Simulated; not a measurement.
## K2BaH4 in 8 trial structures

K2BaH4 was placed in 8 structures, borrowed from other compounds or built from prototypes, and relaxed with PBEsol and then r2SCAN+rVV10 in a plane-wave code, symmetry kept. Energies are static, from a final single point; gaps are the least over its mesh and special points. No spin polarisation and no zero-point or thermal terms; whether a cell exists isn't addressed.

```
                  start  ends in  volume (Å³/atom)  energy, r2SCAN+rVV10 (meV/atom)  gap, r2SCAN+rVV10 (eV)        shaken (PBEsol)
  Al2ZnS4 type (No. 82)      I-4             34.83                              208                    3.20          falls 151 meV
  Al2ZnSe4 type (No. 6)     Cmmm             20.17                                0                    1.96      returns (7 atoms)
 Cu2HgI4 type (No. 121)    I-42m             32.49                              207                    3.31          falls 174 meV
 K2PdCl4 type (No. 123)   P4/mmm             30.26                              421                    0.67          falls 335 meV
  K2MgH4 type (No. 139)   I4/mmm             26.56                              116                    2.49          falls 106 meV
 Cu2HgI4 type (No. 111)    P-42m             31.83                              209                    3.13      returns (7 atoms)
Bi2PbSe4 type (No. 166)     R-3m             24.50                               64                    2.25  distorts, same energy
   Zr2FeS4 type (No. 8)     C2/m             25.77                               68                    2.62      returns (7 atoms)
```
Energies count from the lowest cell; the last column tells what a randomly displaced small cell does when relaxed without symmetry, which tests only the distortions that fit it.

Of the symmetric cells the lowest is the one started from Al2ZnSe4 type (No. 6), which ends in Cmmm (No. 65), 64 meV an atom below the next (Bi2PbSe4 type (No. 166)). With PBEsol some shaken cells land within 15 meV an atom of the lowest symmetric one. Other structures, not tried here, could lie lower.

The cells shaken are PBEsol's, whose volumes can differ from those tabled by ten per cent. The falls are PBEsol's, in meV an atom on the shaken cell's own mesh; a cell that falls isn't a minimum, and its place in the table may change once it distorts.

The cells in order of energy (the first three):
- Al2ZnSe4 type (No. 6): Cmmm, 20.17 Å³ an atom. Around K lie 6 H at 2.64–2.87 Å; around Ba lie 8 H at 2.67–2.86 Å; around H lie 2 Ba at 2.86 Å and 4 K at 2.87 Å; around H lie 2 K at 2.64 Å and 2 Ba at 2.67 Å.
- Bi2PbSe4 type (No. 166): R-3m, 24.50 Å³ an atom. Around K lie 3 H at 2.61 Å; around Ba lie 8 H at 2.72–2.77 Å; around H lie 3 K at 2.61 Å and 1 Ba at 2.77 Å; around H lie 3 Ba at 2.72 Å.
- Zr2FeS4 type (No. 8): C2/m, 25.77 Å³ an atom. K has 6 H at 2.64–2.97 Å; Ba has 6 H at 2.58–2.72 Å; H has 2 Ba at 2.72 Å and 3 K at 2.96–2.97 Å; H has 1 Ba at 2.58 Å and 3 K at 2.64–2.69 Å.

The lowest symmetric cell:
```yaml
crystal:
  lattice:
    - [5.65362, 0.00000, -0.91848]
    - [0.00000, 4.56769, 0.00000]
    - [-1.01977, 0.00000, 5.63234]
  atoms:
    - { symbol: K, position: [0.26545, 0.50000, 0.71062] }
    - { symbol: K, position: [0.87734, 0.50000, 0.09891] }
    - { symbol: Ba, position: [0.57151, 0.00000, 0.40476] }
    - { symbol: H, position: [0.07146, 0.00000, 0.40478] }
    - { symbol: H, position: [0.78148, 0.50000, 0.61453] }
    - { symbol: H, position: [0.36134, 0.50000, 0.19498] }
    - { symbol: H, position: [0.57142, 0.00000, 0.90476] }
```

Spin-orbit coupling is left out.

For some runs the program warns that the potential is rough where the density is thin, which bears on the empty states there.

Wall times with 7 atoms in the input: r2SCAN+rVV10 single point (8 runs), 12 to 43 s each; PBEsol relaxation (16 runs), 16 s to 5 min each; r2SCAN+rVV10 relaxation (8 runs), 43 s to 2.3 min each. They ran on 4 threads of various Arm Neoverse and Intel Xeon processors. Launch command: `dft run input.yaml --threads 4 --pin off --max-ram 4608MiB --backend cpu --events-out ev --progress --plain --runs-dir out`. Each time covers all that its run computed. The hosts were shared, so the times are rough. The program was a development build.
